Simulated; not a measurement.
Relaxing nickel (bcc)

Level of theory: DFT, revPBE, plane waves (420 eV) with PAW, scalar-relativistic. (PAW data from PBE, frozen cores regenerated.)

k-point mesh 11×11×11, Fermi-Dirac smearing 0.05 eV, starting moments 0.80, -0.80 μB. Cell and atoms relax.

Starting structure:

```yaml
crystal:
  lattice:
    - [2.7969054095, 0.0, 0.0]
    - [0.0, 2.7969054095, 0.0]
    - [0.0, 0.0, 2.7969054095]
  atoms:
    - { symbol: Ni, position: [0.0, 0.0, 0.0], spin: 0.8 }
    - { symbol: Ni, position: [0.5, 0.5, 0.5], spin: -0.8 }
hamiltonian:
  xc: revpbe
  pseudopotentials:
    kind: paw
    paw:
      Ni: "pseudopotentials/Ni.paw"
basis:
  ecutwfc: 420
  fft_grid_basis: typed
kpoints:
  mp_grid: { grid: [11, 11, 11], shift: [0, 0, 0] }
magnetization:
  spin_polarized: true
scf:
  occupations: { method: fermi_dirac, width: 0.05 }
relax:
  max_steps: 60
  f_tol: 0.01
  cell: {}
output:
  write_density: true
  write_potential: true
  elf: true
  volumetric_format: npy
```

**Question.** What cell does the relaxation end in?

**Answer.** Im-3m with a = 2.812 Å; 11.11 Å³ per atom against 10.94 at the start (1.6 %).

**Question.** How much energy does the relaxation gain?

**Answer.** 1.6 meV per atom.

**Question.** Which magnetic state does it end in?

**Answer.** non-magnetic.

Timing: the revPBE relaxation behind this (2 atoms in its input) took 5.7 s (wall time) on 2 threads of Arm Neoverse V2. The command was `dft run input.yaml --threads 2 --pin off --max-ram 5120MiB --backend cpu --events-out ev --progress --plain --runs-dir out`. The host was shared, so the time is rough. The program was a development build.
